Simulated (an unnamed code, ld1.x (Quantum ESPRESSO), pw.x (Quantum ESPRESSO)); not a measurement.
# From atom to crystal: TM potential for chromium (Cr)

* Element: Cr (Z = 24)
* Generator: ld1.x (Quantum ESPRESSO) 7.5
* Type: norm-conserving Troullier–Martins (Kleinman–Bylander form)
* Functional: PBEsol
* Relativity: scalar-relativistic
* Frozen core: [Ar]
* Valence charge: 6
* Reference configuration: 3d5 4s1 4p0
* Partial waves: 4s (bound): rc 2.85 bohr; 3d (bound): rc 1.70 bohr; 4f channel at 0.35 Ry: rc 2.40 bohr; 4p (bound, empty): rc 2.95 bohr
* Local potential: the p channel
* Core correction: none

Crystal test: fcc Cr in pw.x 7.5, no spin, 16³ k-points, Fermi–Dirac smearing 0.01 Ry, cutoffs 120/480 Ry. The reference is all-electron LAPW (unnamed code) with the same functional, mesh and smearing; V0 and B0 come from Birch–Murnaghan fits to the pressures at five volumes. Errors are pseudo minus all-electron; Δ is the rms difference of the E(V) curves that follow from these fits, minima aligned, over ±6 % about the mean V0. Mesh and smearing are coarse, so the numbers serve the comparison and aren't converged zero-temperature values; the lattice is a test structure that the element need not adopt. Spin polarisation and strong correlation are left out, which matters for this element.

All-electron: a0 = 3.582 Å (V0 = 11.49 Å³/atom), B0 = 256.5 GPa.

**Question.** How far does the potential miss the all-electron equation of state?

**Answer.** mean pressure error (GPa): +21.91. The pressure does not cross zero within the volumes sampled, so no fit is given. The largest radius (2.95 bohr) exceeds half the bond length (2.40 bohr), so the spheres overlap, which is one possible source of error among others. This is a poor potential for the solid. Atomic configuration tests: 2 of 7 tests not solved or not reliable. The logarithmic derivative shows an extra or strongly shifted pseudo pole above the reference energy (s near 1.46 Ry).

| V (Å³/atom) | P all-electron (GPa) | P pseudo (GPa) |
| --- | --- | --- |
| 10.944 | 13.84 | 39.97 |
| 11.232 | 6.14 | 29.94 |
| 11.520 | -0.63 | 21.06 |
| 11.808 | -6.59 | 13.22 |
| 12.096 | -11.83 | 6.29 |

**Question.** At the middle volume, how do free energy and pressure move when the wave cutoff is lowered (ecutrho kept at four times it)?

**Answer.**

```tsv
cutoff (Ry)	shift of F (meV/atom)	shift of P (GPa)
54	+3696.5	-239.47
72	+239.5	-27.76
96	+2.1	+0.04
```

Input at the middle volume:

```
&control
  calculation='scf', prefix='x', pseudo_dir='./', outdir='./tmp', tstress=.true., disk_io='none'
/
&system
  ibrav=0, nat=1, ntyp=1, ecutwfc=120, ecutrho=480, nbnd=10,
  occupations='smearing', smearing='fd', degauss=0.01
/
&electrons
  conv_thr=1e-09, mixing_beta=0.4, electron_maxstep=70
/
ATOMIC_SPECIES
Cr 1.0 Cr.UPF
CELL_PARAMETERS angstrom
  0.00000000 1.79256190 1.79256190
  1.79256190 0.00000000 1.79256190
  1.79256190 1.79256190 0.00000000
ATOMIC_POSITIONS crystal
Cr 0.0000 0.0000 0.0000
K_POINTS automatic
16 16 16 0 0 0
```

```bash
pw.x < Cr.scf.in > Cr.scf.out
```

Lines of the output:

```
Message from routine setup:
     using ibrav=0 with symmetry is DISCOURAGED, use correct ibrav instead
     lattice parameter (alat)  =       4.7906  a.u.
     unit-cell volume          =      77.7408 (a.u.)^3
     number of electrons       =         6.00
     number of Kohn-Sham states=           10
     kinetic-energy cutoff     =     120.0000  Ry
     charge density cutoff     =     480.0000  Ry
     scf convergence threshold =      1.0E-09
     Exchange-correlation= PBESOL
     number of k points=   145  Fermi-Dirac smearing, width (Ry)=  0.0100
     iteration #  1     ecut=   120.00 Ry     beta= 0.40
     total energy              =     -19.72678400 Ry
     estimated scf accuracy    <       0.28658931 Ry
     iteration #  2     ecut=   120.00 Ry     beta= 0.40
     total energy              =     -19.76399730 Ry
     estimated scf accuracy    <       0.00600609 Ry
     iteration #  3     ecut=   120.00 Ry     beta= 0.40
     negative rho (up, down):  1.224E-07 0.000E+00
     total energy              =     -19.76558248 Ry
     estimated scf accuracy    <       0.00071053 Ry
     iteration #  4     ecut=   120.00 Ry     beta= 0.40
     negative rho (up, down):  2.602E-07 0.000E+00
     total energy              =     -19.76579482 Ry
     estimated scf accuracy    <       0.00006520 Ry
     iteration #  5     ecut=   120.00 Ry     beta= 0.40
     total energy              =     -19.76582092 Ry
     estimated scf accuracy    <       0.00005414 Ry
     iteration #  6     ecut=   120.00 Ry     beta= 0.40
     total energy              =     -19.76582945 Ry
     estimated scf accuracy    <       0.00000013 Ry
     iteration #  7     ecut=   120.00 Ry     beta= 0.40
     total energy              =     -19.76582943 Ry
     estimated scf accuracy    <       0.00000017 Ry
     iteration #  8     ecut=   120.00 Ry     beta= 0.40
     the Fermi energy is    13.2566 ev
!    total energy              =     -19.76582946 Ry
     estimated scf accuracy    <          7.1E-10 Ry
     smearing contrib. (-TS)   =      -0.00698150 Ry
     The total energy is F=E-TS. E is the sum of the following terms:
     one-electron contribution =       7.84874886 Ry
     hartree contribution      =       1.86946130 Ry
     xc contribution           =      -5.11433935 Ry
     ewald contribution        =     -24.36271877 Ry
     convergence has been achieved in   8 iterations
          total   stress  (Ry/bohr**3)                   (kbar)     P=      210.60
     Message from routine punch:
     Nothing written, as per user request (disk_io='none')
```

The run at the middle volume (145 k-points, 8 iterations) took about 24 s on one core of a shared host (Neoverse-V2, 96 threads, 742 GiB, load 21).
